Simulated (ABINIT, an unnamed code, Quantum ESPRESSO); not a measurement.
One calculation of PtS, 4 ways

```xyz
2
Lattice="0.0000 2.6676 2.6676 2.6676 0.0000 2.6676 2.6676 2.6676 0.0000" Properties=species:S:1:pos:R:3 pbc="T T T"
Pt    2.6676    2.6676    2.6676
S     0.0000    0.0000    0.0000
```

The cell comes from a database or a generator and needn't be the stable form of this composition.

Alike in all runs: task single point; functional PBE; k mesh 9 × 9 × 9; occupations fermi-dirac, width 0.05 eV; no spin polarisation; no spin-orbit coupling. Pressure is positive in compression and, in plane waves, holds the error of the finite cutoff, which the unnamed code's Pulay term estimates and takes out.

```csv
program and potentials,plane-wave cutoff (eV),notes,pressure (GPa)
"unnamed code, unnamed-code PAW (earlier soft set)",420,12 valence electrons an atom on average; Pulay term of +0.04 GPa included,-16.15
"Quantum ESPRESSO, SSSP 1.3 efficiency PBE",748,11 valence electrons an atom on average,-16.39
"ABINIT, JTH PAW PBE v2.0",544,8 valence electrons an atom on average,?
"unnamed code, all-electron LAPW, scalar-relativistic",-,-,-16.13
```

**Question.** Estimate from the other rows what the run with ABINIT, JTH PAW PBE v2.0 gave.

**Answer.** Pressure -16.19 GPa. The other rows, which needn't bracket it: pressure -16.39 to -16.13.

Wall times with 2 atoms in the input: PBE single point in the unnamed code (2 runs), 1.9 to 11 s each. They ran on one thread of Arm Neoverse V1 or Intel Xeon at 2.3 GHz. Each time covers all that its run computed. The hosts were shared, so the times are rough. The unnamed code was a development build. Quantum ESPRESSO was version 7.5.
